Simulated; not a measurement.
The calculation used DFT PBE, scalar-relativistic, plane waves, PAW. All cells share a 420 eV cutoff and Γ-centred k meshes spaced at most about 0.3 Å⁻¹ (about 0.25 or finer for metals, 2π included). No spin polarisation in the final relaxations.

All energies are static (0 K, no zero-point motion).

Two forms of TaRu5 were relaxed alike.

A. Space group P-62m (No. 189), hexagonal, a = 4.788 Å, c = 4.375 Å. Ta is surrounded by 12 Ru at 2.74–2.76 Å; around Ru on a site of symmetry m2m lie 10 Ru at 2.69–2.87 Å and 2 Ta at 2.74 Å; Ru on a site of symmetry -6 has 9 Ru at 2.69–2.76 Å and 3 Ta at 2.76 Å.

B. Space group P4/mmm (No. 123), tetragonal, a = 2.742 Å, c = 11.626 Å. Around Ta lie 4 Ta at 2.74 Å and 8 Ru at 2.86 Å; Ru on a site of symmetry 4mm is surrounded by 12 Ru at 2.64–2.74 Å; around Ru on a second site of symmetry 4mm lie 8 Ru at 2.64–2.74 Å and 4 Ta at 2.86 Å; around Ru on a site of symmetry 4/mmm lie 12 Ru at 2.72–2.74 Å.

**Question.** Which is lower in energy, and by how much?

**Answer.** A is lower, by 144 meV/atom. A has Ta and Ru ordered on hcp sites, space group P-62m (No. 189), 14.5 Å³/atom and no gap on its mesh; B has Ta and Ru ordered on fcc sites, space group P4/mmm (No. 123), 14.6 Å³/atom and no gap. Both come from invented guesses.

These runs have no spin–orbit coupling, which can matter for Ta. Cells relaxed within their symmetry can be saddle points.

The hexagonal ordering is clearly preferred over the tetragonal one, by 144 meV/atom, and the nearly equal volumes suggest that packing density is not what separates them. Two effects probably act together. In A the near neighbours listed for Ta are all Ru, which favours the strong d–d bonding between an early and a late transition metal. B instead gathers Ta into square layers, replacing some of these unlike contacts with Ta–Ta ones. Those layers must also match the in-plane spacing of the smaller Ru, which holds Ta–Ta at 2.74 Å while the Ta–Ru contacts between layers stretch to 2.86 Å, a sign of misfit strain. The stacking works in the same direction: Ru itself is hcp, and a d-band filling close to that of Ru generally favours hcp over fcc. Since stacking and chemical order change together, the energy difference cannot be assigned to either alone. Nor does it show whether A would survive against separation into a Ru-rich solid solution and a Ta-richer phase.

Run times: of two of the runs behind this (PBE cell relaxation; inputs of 6 atoms), the shorter took 2.5 min of wall time and the longer 3.9 min, on one thread of AMD EPYC 7R43 (Zen 3). Launch command: `dft run input.yaml --threads 1 --pin off --max-ram 2560MiB --backend cpu --events-out ev --progress --plain --runs-dir out`. The hosts were shared, and the program was a development build.
